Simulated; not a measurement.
input.yaml

```yaml
crystal:
  lattice:
    - [0.0, 1.7427815101, 1.7427815101]
    - [1.7427815101, 0.0, 1.7427815101]
    - [1.7427815101, 1.7427815101, 0.0]
  atoms:
    - { symbol: Co, position: [0.0, 0.0, 0.0] }
hamiltonian:
  xc: rpbe
  pseudopotentials:
    kind: paw
    paw:
      Co: "pseudopotentials/Co.paw"
basis:
  ecutwfc: 420
  fft_grid_basis: typed
kpoints:
  mp_grid: { grid: [25, 25, 25], shift: [0, 0, 0] }
magnetization:
  spin_polarized: false
scf:
  occupations: { method: fermi_dirac, width: 0.1 }
```

Terminal output

```
Engine: dft, x86_64-unknown-linux-gnu
Pseudopotentials: kind: paw
Pseudopotential: Co, paw, valence charge 17, recommended cutoff 420 eV (normal) 
Functional definition: RPBE
  parameter kappa = 0.804
  parameter beta = 0.06672455060314922
  exchange = rpbe_x(kappa = kappa, mu = beta*pi^2/3)
  correlation = pbe_c(beta = beta)
Crystal: 1 atoms, lattice volume = 10.587 Å³
Basis set: ecut = 420 eV, 181 PW (Γ)
Bands: 13, of which v1, the nominal top of the filled ones, is band 9 counted from 1 (8 counted from 0)
Symmetry: 48 space group operations
Space group: Fm-3m (ITA 225), of the structure as read, at distance tolerance 2.2e-5 Å
k-points: 455 of 15625
Non-local potential: Co, projectors of the file, l = 0: 3, l = 1: 2, l = 2: 3, l = 3: 1
PAW form: soft (Blöchl's): semilocal exchange-correlation on the pseudo side does not see the compensation charge
PAW frozen core: Co, regenerated for the run's functional, and the local potential with it (the file was generated under x = pbe(κ = 0.804, μ = 0.2195149727645171), c = pbe(β = 0.06672455060314922))
PAW one-centre angular grid: Co, 590 points (default); XC on 64 Gauss nodes
Initial density: superposition of atomic densities (neutral atoms: chi_scale 0, normalization atom), corrected by the library's trained network
Initial wavefunctions: pseudopotential atomic-orbital guess
Functional: x = rpbe, c = pbe(β = 0.06672455060314922)
SCF iter   1: F=—  HF=-5130.840787 eV  |F-HF|=—  |Δ(HF+E_count)|=         —  Δρ=6.85e-3  dr2=2.02e-3  ethr=1.77e-3  ⟨swp⟩=5.1  Hψ=29504  notcnv=0
SCF iter   2: F=—  HF=-5130.840584 eV  |F-HF|=—  |Δ(HF+E_count)|=   2.04e-4  Δρ=1.59e-3  dr2=5.10e-5  ethr=1.19e-5  ⟨swp⟩=2.0  Hψ=13172  notcnv=0
SCF iter   3: F=—  HF=-5130.840584 eV  |F-HF|=—  |Δ(HF+E_count)|=   5.06e-8  Δρ=5.58e-4  dr2=6.23e-6  ethr=3.00e-7  ⟨swp⟩=2.1  Hψ=7358  notcnv=0
iter 4 did not close the SCF: its close was put off for the readings that it lacked (scf_convergence_deferred on its scf_iter line)
SCF iter   4: F=-5130.840587 eV  HF=-5130.840587 eV  |F-HF|=2.38e-9  |Δ(HF+E_count)|=   2.68e-6  Δρ=3.00e-5  dr2=3.87e-8  ethr=3.66e-8  ⟨swp⟩=2.3  Hψ=8604  notcnv=0
iter 5 did not close the SCF: its close was put off for the readings that it lacked (scf_convergence_deferred on its scf_iter line)
SCF iter   5: F=-5130.840587 eV  HF=-5130.840587 eV  |F-HF|=3.00e-11  |Δ(HF+E_count)|=   1.11e-8  Δρ=2.59e-6  dr2=1.61e-10  ethr=2.27e-10  ⟨swp⟩=2.3  Hψ=9548  notcnv=0
SCF iter   6: F=-5130.840587 eV  HF=-5130.840587 eV  |F-HF|=9.09e-13  |Δ(HF+E_count)|=  1.42e-10  Δρ=5.95e-8  dr2=6.02e-14  ethr=1.00e-12  ⟨swp⟩=1.0  Hψ=17469  notcnv=0
SCF 1 converged in 6 iterations: F = -5130.840587 eV  dr2 = 6.02e-14
SCF converged after 6 iterations
Free energy (F): -5130.840587 eV
Harris-Foulkes:  -5130.840587 eV  (|F-HF|=9.09e-13)
Internal energy: -5130.762940 eV  (E = F + TS)
E sigma→0 (E₀):  -5130.801763 eV
Entropy (-TS):   -0.077647 eV (-77.647 meV/atom)
Fermi energy:    19.255445 eV
--- Per-component energies (eV) ---
  E_band       = -234.281468
  E_kinetic    = 454.669049
  E_local      = -2795.104405  (includes V_loc(G=0)·N_el)
  E_nonlocal   = 451.935387
  E_hartree    = 1173.340614
  E_xc         = -159.550925
  E_vxc        = -205.622240  (∫ρ·V_xc dr)
  E_paw        = -1519.017891  (= ΣΔE_a)
  E_vpaw       = -486.840602  (= ΣTr[D̂ρ^β])
  E_aug_tail   = 0.000114  (compensation charges beyond the density's cutoff)
  E_ewald      = -2736.988565
  E_core_change = -0.046320  (= ΣΔE_core)
  E_smearing   = -0.077647  (= −TS)
  E_closure    = 0.000000  (closes the sum)
  Σ components = -5130.840587   (vs F -5130.840587, Δ=0.00e0)
```

Command:

```sh
dft run input.yaml --threads 2 --pin off --max-ram 5120MiB --backend cpu --events-out ev --progress --plain --runs-dir out
```

On 2 threads of Intel(R) Xeon(R) Platinum 8488C (Sapphire Rapids) (shared host) this took about 1.9 s of wall time and 3.2 s of CPU time.
